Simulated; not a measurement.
# CsCl-type LaSi

The computed numbers are results of r²SCAN, scalar-relativistic (no spin polarisation) in a plane-wave PAW code at 500 eV, 10×10×10 k-mesh, Gaussian smearing of 0.05 eV. The datasets are the program's generated set soft_2.

```
La Si
1.0
     3.73122    0.00000    0.00000
     0.00000    3.73122    0.00000
     0.00000    0.00000    3.73122
La Si
1 1
Direct
  0.00000 0.00000 0.00000
  0.50000 0.50000 0.50000
```

The start was a prototype's sites filled with these elements. The Crystallography Open Database lists the compound in space group Pnma, so this is a trial structure.

The cell is relaxed to zero pressure at this level.

Path: Γ–X–M–Γ–R–X | R–M, with Γ = (0.000, 0.000, 0.000), X = (0.000, 0.500, 0.000), M = (0.500, 0.500, 0.000), R = (0.500, 0.500, 0.500) in reciprocal vectors of the calculation's cell.

Q: Is it a metal or an insulator, and if it has a gap, where are the band edges on this path?

A: A metal: bands cross the Fermi level.

Bands as a text map, energy in eV from the Fermi level (dashes), each leg drawn with the same width:
```
  3.57 |****      *   *   ****   **   ****     *   **
  3.21 | *         *     *  * **  *    **        **  
  2.86 |  ******************  ***********************
  2.50 |*********************************************
  2.14 |************************* ** *******  *******
  1.79 |    *** *        **      *     * **     *    
  1.43 |       *           *    *       *  *         
  1.07 |*  *         **  *  ****                   **
  0.71 | **       ***  ** * *            *       *   
  0.36 |   *   *** **  *****  *         ****      *  
  0.00 |----***---*--**-------------------*--------**
 -0.36 |    * ****                         *     *   
 -0.71 | ***     *             * *     *  *          
 -1.07 |***       *       *******                    
 -1.43 |           *******      * *      *      *  **
 -1.79 |   *         * *                          *  
 -2.14 |            *     *           * *            
 -2.50 |    *           **       *             * *   
 -2.86 |           *               *   **       *    
 -3.21 |     *    *               *  **  *    **     
 -3.57 |         *                 * *       **      
 -3.93 |      ***                   *     ***        
 -4.29 |                                             
 -4.64 |                                             
 -5.00 |                                             
 -5.36 |                                             
 -5.71 |                            *       **       
 -6.07 |                           * *        *      
        Γ      X      M      Γ      R      XR       M
```

The calculation's cell holds 15 valence electrons, an odd number. Without magnetic order each band takes two, so one stays part-filled and the crystal must be a metal. (Only strong correlation, outside this picture, could make a Mott insulator of it.)

Run time: 12 s on 2 threads of Arm Neoverse V2 (shared host), peak memory 0.48 GiB.

Scalar-relativistic only: spin–orbit splittings of the heavy atoms' levels are missing. Spin polarisation wasn't tried.
